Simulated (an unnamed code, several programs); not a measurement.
SiTe2 in the rutile structure, relaxed with PBE in the unnamed code (plane waves, PAW): the symmetry is P4_2/mnm (No. 136, tetragonal); a = 6.441 Å, c = 4.108 Å in the conventional setting, 28.40 Å³ an atom. Si has 6 Te at 2.74–2.75 Å; Te has 3 Si at 2.74–2.75 Å. The cell was then scaled with its shape and fractional coordinates held, which makes it stiffer than a relaxed compression. (Calculated; spin-unpolarised; the phase may be known or hypothetical.)

```csv
V (Å³/atom),E (meV/atom)
26.700,18.18
27.552,4.29
28.404,0.00
30.108,14.39
```

(1) Pass a cubic E = c₀ + c₁u + c₂u² + c₃u³, with u = V − 28.191 Å³, through these points.

(2) Where is the minimum, and what bulk modulus follows?

(3) Predict the energy and the pressure at the withheld volume, 29.256 Å³.

## Answers

(1) c₀ = 0.25, c₁ = -2.414, c₂ = 5.860, c₃ = -0.3928 (meV and Å³).

(2) dE/du = 0 at u = +0.210, so V₀ = 28.40 Å³. B = V₀ d²E/dV² = 28.40 × (2c₂ + 6c₃u) = 28.40 × 11.223 = 319 meV/Å³, and 1 meV/Å³ is 0.16022 GPa: 51 GPa. A third-order Birch-Murnaghan fit to all five points gives 28.41 Å³ and 51 GPa.

(3) With u = +1.065: E ≈ 3.85 meV and P = −dE/dV ≈ -1.40 GPa. The run gives 3.79 meV and, from its stress, -1.39 GPa.

Cost: 5 of the runs behind this (PBE single point; inputs of 6 atoms) needed 5 to 5.3 s of wall time each (median 5.1 s), on 2 threads of Arm Neoverse V1. Launch command: `dft run input.yaml --threads 2 --pin off --max-ram 3686MiB --backend cpu --events-out ev --progress --plain --runs-dir out`. The hosts were shared, so the times are rough. The unnamed code was a development build.
